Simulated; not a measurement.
# CaBr2: the cell at several levels of theory

The task here is to estimate one member of a computed series from the others.

The runs shown are made with an electronic-structure code. PAW datasets, plane waves, zero pressure. Simulation only: spin-unpolarised, and no claim that this is the phase found in nature.

## The system as given

In-plane lattice: a = 3.783 Å, b = 3.783 Å, γ = 120.0°; thickness between the outer nuclei 3.69 Å. Around Ca lie 6 Br at 2.86 Å; around Br lie 3 Ca at 2.86 Å.

Coordinates:

```cif
data_structure
_symmetry_space_group_name_H-M 'P 1'
_symmetry_Int_Tables_number 1
_cell_length_a 3.7826
_cell_length_b 3.7826
_cell_length_c 18.0000
_cell_angle_alpha 90.000
_cell_angle_beta 90.000
_cell_angle_gamma 120.000
_cell_volume 223.04
loop_
_atom_site_label
_atom_site_type_symbol
_atom_site_fract_x
_atom_site_fract_y
_atom_site_fract_z
_atom_site_occupancy
Ca1 Ca 0.33333 0.66667 0.50000 1
Br1 Br 0.66667 0.33333 0.60259 1
Br2 Br 0.66667 0.33333 0.39741 1
```
The sheet repeats along a and b alone.

The first run:

Input file input.yaml:

```yaml
crystal:
  lattice:
    - [3.78263404, 0.0, 0.0]
    - [-1.89131702, 3.2758571719, 0.0]
    - [0.0, 0.0, 18.0]
  atoms:
    - { symbol: Ca, position: [0.3333333333, 0.6666666667, 0.5] }
    - { symbol: Br, position: [0.6666666667, 0.3333333333, 0.6025911244] }
    - { symbol: Br, position: [0.6666666667, 0.3333333333, 0.3974088756] }
  periodic: [true, true, false]
kpoints:
  mp_grid: { grid: [12, 12, 1] }
hamiltonian:
  xc: pbe
scf:
  occupations: { method: fermi_dirac, width: 0.02 }
relax:
  f_tol: 0.005
  cell: {}
```

Steps of the session up to this table: Relaxation with PBE; Relaxation with r2SCAN; Relaxing with PBEsol; Relaxation with LDA; Relaxing with HSE06.

One of the session's tables, all rows but one given; the rest of the session is left out.

It belongs to the step «The cells side by side». 

```
 level  a (Å)  area (Å²/atom)
   PBE      ?               ?
r2SCAN  4.077           4.799
PBEsol  4.023           4.673
   LDA  3.943           4.488
 HSE06  4.101           4.855
```

**Question.** Estimate the row for PBE.

The run gave: a (Å): 4.108; area (Å²/atom): 4.872. In the column «a (Å)» it is the highest.

LDA gives the smallest cell and PBE the largest; they differ by 8.6 % in area, a mean of 4.2 % in length. The meshes differ: PBE 12×12×1, r2SCAN 6×6×1, PBEsol 6×6×1, LDA 6×6×1, HSE06 6×6×1.

Caveats from the session: Warnings in the runs' records: band table not solved further, slab cell height set, xc potential rough in thin density.

Wall times with 3 atoms in the input: LDA relaxation, 28 s; PBEsol relaxation, 30 s; r2SCAN relaxation, 34 s; PBE relaxation, 40 s; HSE06 relaxation, 70 s. They ran on one NVIDIA H100 GPU, with 2 threads of AMD EPYC 7R13 (Zen 3). This isn't a like-for-like benchmark. The hosts were shared with other jobs. The program was a development build.
